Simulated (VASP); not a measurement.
Wanted: the native input for a VASP 6.6.1 run.

```
Task                   : single point
Functional             : r2SCAN
Potentials or basis    : VASP PAW PBE potentials, release 64 (Au, Sn_d)
Cutoff                 : 520 eV
k mesh                 : 10 × 10 × 10
Occupations            : fermi-dirac, width 0.1 eV
Spin                   : no spin polarisation
Dipole correction      : no
Further INCAR settings : ALGO = Normal; EDIFF = 1e-06; NBANDS = 20
```

The structure of SnAu lies in POSCAR:

```
SnAu
1.0
    3.5163480000      0.0000000000      0.0000000000
    0.0000000000      3.5163480000      0.0000000000
    0.0000000000      0.0000000000      3.5163480000
Au Sn
1 1
Direct
    0.0000000000      0.0000000000      0.0000000000
    0.5000000000      0.5000000000      0.5000000000
```

The cell was built by a generator and needn't be a form met in nature.

One way to write it, as run:

INCAR

```
  PREC = Accurate
  ENCUT = 520
  EDIFF = 1E-6
  ISMEAR = -1
  SIGMA = 0.1
  LREAL = False
  LASPH = True
  NELM = 60
  ALGO = Normal
  ISIF = 2
  LWAVE = False
  LCHARG = False
  METAGGA = R2SCAN
  LMIXTAU = True
  NBANDS = 20
```

KPOINTS

```
regular mesh
0
Gamma
  10 10 10
```

Potentials or basis: VASP PAW PBE potentials, release 64 (Au, Sn_d).

Run with:

```bash
$ cat potpaw_PBE.64/Au/POTCAR potpaw_PBE.64/Sn_d/POTCAR > POTCAR
$ mpirun -np 1 vasp_std > vasp.out
```

It gave:

```
Pressure               : 0.3 GPa
Band gap on the k mesh : none (metal or under the smearing width)
```

Caveat: the PAW data sets were made with another functional, which shifts forces and pressure a little.

Wall time 110 s on 1 thread of Intel(R) Xeon(R) Platinum 8488C (Sapphire Rapids), with other jobs on the host, peak memory 0.19 GiB.
